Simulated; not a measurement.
An input:

```yaml
crystal:
  lattice:
    - [-1.4798876268, 1.4798876268, 1.4798876268]
    - [1.4798876268, -1.4798876268, 1.4798876268]
    - [1.4798876268, 1.4798876268, -1.4798876268]
  atoms:
    - { symbol: V, position: [0.0, 0.0, 0.0] }
hamiltonian:
  xc: pbesol
  pseudopotentials:
    kind: paw_fr
    paw:
      V: "pseudopotentials/V.paw"
basis:
  ecutwfc: 420
  fft_grid_basis: typed
kpoints:
  mp_grid: { grid: [15, 15, 15], shift: [0, 0, 0] }
magnetization:
  noncollinear: true
  spin_orbit: true
scf:
  occupations: { method: fermi_dirac, width: 0.1 }
```

Terminal output

```
Warning: the record states the generating functional pbe (its physics header spells it `PBE`), which answers neither for hamiltonian.xc's functional nor for the pbesol family's — results may be inconsistent (PPs are generated against a specific XC)
Engine: dft, aarch64-unknown-linux-gnu
Pseudopotentials: kind: paw_fr
Pseudopotential: V, paw_fr, valence charge 13, recommended cutoff 420 eV (normal) 
Functional definition: PBEsol
  exchange = pbesol_x
  correlation = pbesol_c
non-collinear run that drives no moment, with spin-orbit: no starting moment large enough to seed its density (crystal.atoms[].spin), no starting occupations that ask for one, no magnetisation constraint and no magnetic field, so the semilocal B_xc is pinned to zero
Crystal: 1 atoms, lattice volume = 12.964 Å³
Basis set: ecut = 420 eV, 249 PW (Γ)
Bands: 22, of which v1, the nominal top of the filled ones, is band 13 counted from 1 (12 counted from 0)
Symmetry: 48 space group operations + 48 with time reversal
Magnetic group: BNS 229.141 (UNI 1643), of the structure as read, at distance tolerance 2.3e-5 Å
k-points: 120 of 3375
Projection manifold: j_resolved (fully-relativistic pseudo-atomic orbitals)
Non-local potential: V, projectors of the file, l = 0: 3, l = 1: 4, l = 2: 6, l = 3: 2
PAW form: soft (Blöchl's): semilocal exchange-correlation on the pseudo side does not see the compensation charge
PAW frozen core: V, regenerated for the run's functional, and the local potential with it (the file was generated under x = pbe(κ = 0.804, μ = 0.2195149727645171), c = pbe(β = 0.06672455060314922))
PAW one-centre angular grid: V, 590 points (default); XC on 64 Gauss nodes
Initial density: superposition of atomic densities (chi_scale 0.1, normalization cell)
Initial wavefunctions: pseudopotential atomic-orbital guess
Functional: x = pbesol(κ = 0.804, μ = 0.12345679012345678), c = pbesol(β = 0.046)
SCF iter   1: F=—  HF=-2885.741588 eV  |F-HF|=—  |Δ(HF+E_count)|=         —  Δρ=9.66e-2  dr2=1.07e0  dr2_m=0.00e0 (ungated)  ethr=3.10e-3  |M|=0.00e0 ∫|m|=0.00e0 μB  |m|>n=0.0e0 m-floor=0.0e0 τ_xc=0.0e0  β_m=0.30  ⟨swp⟩=6.2  Hψ=6770  notcnv=0
SCF iter   2: F=—  HF=-2885.413594 eV  |F-HF|=—  |Δ(HF+E_count)|=   3.28e-1  Δρ=2.21e-2  dr2=4.13e-2  dr2_m=0.00e0 (ungated)  ethr=3.10e-3  |M|=0.00e0 ∫|m|=0.00e0 μB  |m|>n=0.0e0 m-floor=0.0e0 τ_xc=0.0e0  β_m=0.33  ⟨swp⟩=3.0  Hψ=2983  notcnv=0  defer=236
SCF iter   3: F=—  HF=-2885.405814 eV  |F-HF|=—  |Δ(HF+E_count)|=   7.78e-3  Δρ=1.22e-2  dr2=4.89e-3  dr2_m=0.00e0 (ungated)  ethr=3.18e-4  |M|=0.00e0 ∫|m|=0.00e0 μB  |m|>n=0.0e0 m-floor=0.0e0 τ_xc=0.0e0  β_m=0.66  ⟨swp⟩=2.1  Hψ=1873  notcnv=0  defer=236
SCF iter   4: F=—  HF=-2885.408145 eV  |F-HF|=—  |Δ(HF+E_count)|=   2.33e-3  Δρ=1.06e-3  dr2=5.41e-5  dr2_m=0.00e0 (ungated)  ethr=3.76e-5  |M|=0.00e0 ∫|m|=0.00e0 μB  |m|>n=0.0e0 m-floor=0.0e0 τ_xc=0.0e0  β_m=0.83  ⟨swp⟩=3.0  Hψ=2401  notcnv=0  defer=236
SCF iter   5: F=—  HF=-2885.408212 eV  |F-HF|=—  |Δ(HF+E_count)|=   6.70e-5  Δρ=3.67e-4  dr2=1.22e-5  dr2_m=0.00e0 (ungated)  ethr=4.16e-7  |M|=0.00e0 ∫|m|=0.00e0 μB  |m|>n=0.0e0 m-floor=0.0e0 τ_xc=0.0e0  β_m=0.78  ⟨swp⟩=2.4  Hψ=1830  notcnv=0  defer=236
SCF iter   6: F=-2885.408208 eV  HF=-2885.408208 eV  |F-HF|=6.64e-10  |Δ(HF+E_count)|=   3.95e-6  Δρ=6.66e-6  dr2=1.83e-9  dr2_m=0.00e0 (ungated)  ethr=7.69e-10  |M|=0.00e0 ∫|m|=0.00e0 μB  |m|>n=0.0e0 m-floor=0.0e0 τ_xc=0.0e0  ⟨swp⟩=1.1  Hψ=3833  notcnv=0
SCF 1 converged in 6 iterations: F = -2885.408208 eV  dr2 = 1.83e-9
SCF converged after 6 iterations
Magnetization: |M| = 0.0000 μB,  M = (+0.0000, +0.0000, +0.0000) μB
Absolute magnetization: 0.0000 μB (∫|m|)
  site 0: m = (+0.0000, +0.0000, +0.0000) μB, |m| = 0.0000 μB  (R = 1.06 Å)
Free energy (F): -2885.408208 eV
Harris-Foulkes:  -2885.408208 eV  (|F-HF|=6.64e-10)
Internal energy: -2885.355856 eV  (E = F + TS)
E sigma→0 (E₀):  -2885.382032 eV
Entropy (-TS):   -0.052352 eV (-52.352 meV/atom)
Fermi energy:    17.162350 eV
--- Per-component energies (eV) ---
  E_band       = -134.962473
  E_kinetic    = 337.367716
  E_local      = -867.379360  (includes V_loc(G=0)·N_el)
  E_nonlocal   = -43.844762
  E_hartree    = 400.944177
  E_xc         = -129.849736
  E_vxc        = -165.358917  (∫ρ·V_xc dr)
  E_paw        = -1086.647660  (= ΣΔE_a)
  E_vpaw       = -197.634765  (= ΣTr[D̂ρ^β])
  E_aug_tail   = 0.000282  (compensation charges beyond the density's cutoff)
  E_ewald      = -1496.096785
  E_core_change = 0.150272  (= ΣΔE_core)
  E_smearing   = -0.052352  (= −TS)
  E_closure    = 0.000000  (closes the sum)
  Σ components = -2885.408208   (vs F -2885.408208, Δ=0.00e0)
```

A run of the calculation behind this took 2.3 s of wall time on 4 threads (processor not recorded). The program was a development build.
